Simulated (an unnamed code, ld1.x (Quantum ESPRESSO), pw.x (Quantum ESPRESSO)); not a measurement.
H: does the TM potential hold in the solid?

| Item | Value |
| --- | --- |
| Element | hydrogen (H) |
| Generator | ld1.x (Quantum ESPRESSO) 7.5 |
| Type | norm-conserving Troullier–Martins (Kleinman–Bylander form) |
| Functional | PBE |
| Relativity | scalar-relativistic |
| Frozen core | none |
| Valence charge | 1 |
| Reference configuration | 1s1 |
| Partial waves | 1s (bound): rc 1.35 bohr; 2p channel at -0.1 Ry: rc 1.45 bohr |
| Local potential | the p channel |
| Core correction | none |

Atomic tests: cutoffs needed: 18 Ry and 35 Ry (the cutoffs (Ry, on a coarse ladder) from which the occupation-weighted sum of valence levels, in a spherical-Bessel basis at the reference potential, stays within 10 and 1 mRy of its value at 400 Ry); ghost test: no extra level below or beside the all-electron valence levels (s, p, d, f tested) (spherical-Bessel basis up to 400 Ry, 20 bohr box).

Crystal test: sc H in pw.x 7.5, no spin, 18³ k-points, Fermi–Dirac smearing 0.01 Ry, cutoffs 45/180 Ry. The reference is all-electron LAPW (unnamed code) with the same functional, mesh and smearing; V0 and B0 come from Birch–Murnaghan fits to the pressures at five volumes. Errors are pseudo minus all-electron; Δ is the rms difference of the E(V) curves that follow from these fits, minima aligned, over ±6 % about the mean V0. Mesh and smearing are coarse, so the numbers serve the comparison and aren't converged zero-temperature values; the lattice is a test structure that the element need not adopt.

| V (Å³/atom) | P all-electron (GPa) | P pseudo (GPa) |
| --- | --- | --- |
| 2.904 | 6.98 | 6.97 |
| 2.981 | 3.90 | 3.91 |
| 3.057 | 1.13 | 1.16 |
| 3.133 | -1.36 | -1.33 |
| 3.210 | -3.61 | -3.56 |

All-electron: a0 = 1.457 Å (V0 = 3.09 Å³/atom), B0 = 101.5 GPa.

Pseudopotential: mean pressure error (GPa): +0.02; a0 (Å): 1.457; a0 error (%): +0.01; B0 error (%): -0.6; Δ (meV/atom): 0.0. The largest radius (1.45 bohr) exceeds half the bond length (1.37 bohr), so the spheres overlap, which is one possible source of error among others.

**Question.** At the middle volume, how do free energy and pressure move when the wave cutoff is lowered (ecutrho kept at four times it)?

**Answer.**

| cutoff (Ry) | shift of F (meV/atom) | shift of P (GPa) |
| --- | --- | --- |
| 20 | +93.3 | -10.77 |
| 27 | +23.7 | -4.48 |
| 36 | +2.0 | -0.77 |

Input at the middle volume:

```
&control
  calculation='scf', prefix='x', pseudo_dir='./', outdir='./tmp', tstress=.true., disk_io='low'
/
&system
  ibrav=0, nat=1, ntyp=1, ecutwfc=45, ecutrho=180, nbnd=7,
  occupations='smearing', smearing='fd', degauss=0.01
/
&electrons
  conv_thr=1e-09, mixing_beta=0.4, electron_maxstep=70
/
ATOMIC_SPECIES
H 1.0 H.UPF
CELL_PARAMETERS angstrom
  1.45132657 0.00000000 0.00000000
  0.00000000 1.45132657 0.00000000
  0.00000000 0.00000000 1.45132657
ATOMIC_POSITIONS crystal
H 0.0000 0.0000 0.0000
K_POINTS automatic
18 18 18 0 0 0
```

```bash
pw.x < H.scf.in > H.scf.out
```

Lines of the output:

```
Message from routine setup:
     using ibrav=0 with symmetry is DISCOURAGED, use correct ibrav instead
     lattice parameter (alat)  =       2.7426  a.u.
     unit-cell volume          =      20.6297 (a.u.)^3
     number of electrons       =         1.00
     number of Kohn-Sham states=            7
     kinetic-energy cutoff     =      45.0000  Ry
     charge density cutoff     =     180.0000  Ry
     scf convergence threshold =      1.0E-09
     Exchange-correlation= PBE
     number of k points=   220  Fermi-Dirac smearing, width (Ry)=  0.0100
     iteration #  1     ecut=    45.00 Ry     beta= 0.40
     total energy              =      -1.08479907 Ry
     estimated scf accuracy    <       0.00022706 Ry
     iteration #  2     ecut=    45.00 Ry     beta= 0.40
     total energy              =      -1.08483298 Ry
     estimated scf accuracy    <       0.00008513 Ry
     iteration #  3     ecut=    45.00 Ry     beta= 0.40
     total energy              =      -1.08483478 Ry
     estimated scf accuracy    <       0.00000001 Ry
     iteration #  4     ecut=    45.00 Ry     beta= 0.40
     total energy              =      -1.08483481 Ry
     estimated scf accuracy    <       0.00000002 Ry
     iteration #  5     ecut=    45.00 Ry     beta= 0.40
     the Fermi energy is     2.8362 ev
!    total energy              =      -1.08483481 Ry
     estimated scf accuracy    <          9.3E-13 Ry
     smearing contrib. (-TS)   =      -0.00047824 Ry
     The total energy is F=E-TS. E is the sum of the following terms:
     one-electron contribution =       0.59113332 Ry
     hartree contribution      =       0.02691671 Ry
     xc contribution           =      -0.66788188 Ry
     ewald contribution        =      -1.03452471 Ry
     convergence has been achieved in   5 iterations
          total   stress  (Ry/bohr**3)                   (kbar)     P=       11.57
```

The run at the middle volume (220 k-points, 5 iterations) took about 1 s on one core of a shared host (Neoverse-V1, 32 threads, 247 GiB, load 25).
